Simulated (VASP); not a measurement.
Here is a VASP 6.6.1 calculation.

Contents of INCAR:

```
SYSTEM = SnGe
ALGO = Fast ; EDIFF = 1E-4
EDIFFG = -0.08 ; ENCUT = 520
GGA = PE ; IBRION = 2
ISIF = 3 ; ISMEAR = 0
LASPH = .True. ; LCHARG = .False.
LREAL = .False. ; LWAVE = .False.
NELM = 60 ; NSW = 24
PREC = Normal ; SIGMA = 0.15
```

Contents of KPOINTS:

```
k-points
0
Gamma
  6 6 5
  0 0 0
```

File POSCAR:

```
SnGe
1.0
    3.4652132200      0.0000000000      0.0000000000
    0.0000000000      3.4652132200      0.0000000000
    0.0000000000      0.0000000000      4.0824360000
Sn Ge
1 1
Direct
    0.0000000000      0.0000000000      0.0000000000
    0.5000000000      0.5000000000      0.5000000000
```

Potentials or basis: VASP PAW PBE potentials, release 64 (Sn_d, Ge_d).

The run is started by

```bash
$ cat potpaw_PBE.64/Sn_d/POTCAR potpaw_PBE.64/Ge_d/POTCAR > POTCAR
$ mpirun -np 1 vasp_std > vasp.out
```

Q: Predict the relaxed volume.

A: 23.41 Å³/atom.

Q: What does it give for the space group after relaxing (to 0.05 Å)?

A: P4/mmm (No. 123).

Q: Estimate the relaxed cell.

A: a = 3.486 Å, b = 3.486 Å, c = 3.854 Å, α = 90.00°, β = 90.00°, γ = 90.00°.

Final structure:
```yaml
crystal:
  lattice:
    - [3.48571, 0.00000, 0.00000]
    - [0.00000, 3.48571, 0.00000]
    - [0.00000, 0.00000, 3.85413]
  atoms:
    - { symbol: Sn, position: [0.00000, 0.00000, 0.00000] }
    - { symbol: Ge, position: [0.50000, 0.50000, 0.50000] }
```

Timing: the PBE cell relaxation behind this (2 atoms in its input) took 66 s (wall time) on one MPI rank of Intel Xeon Platinum 8375C (Ice Lake). The host was shared with other jobs, which can slow a run.
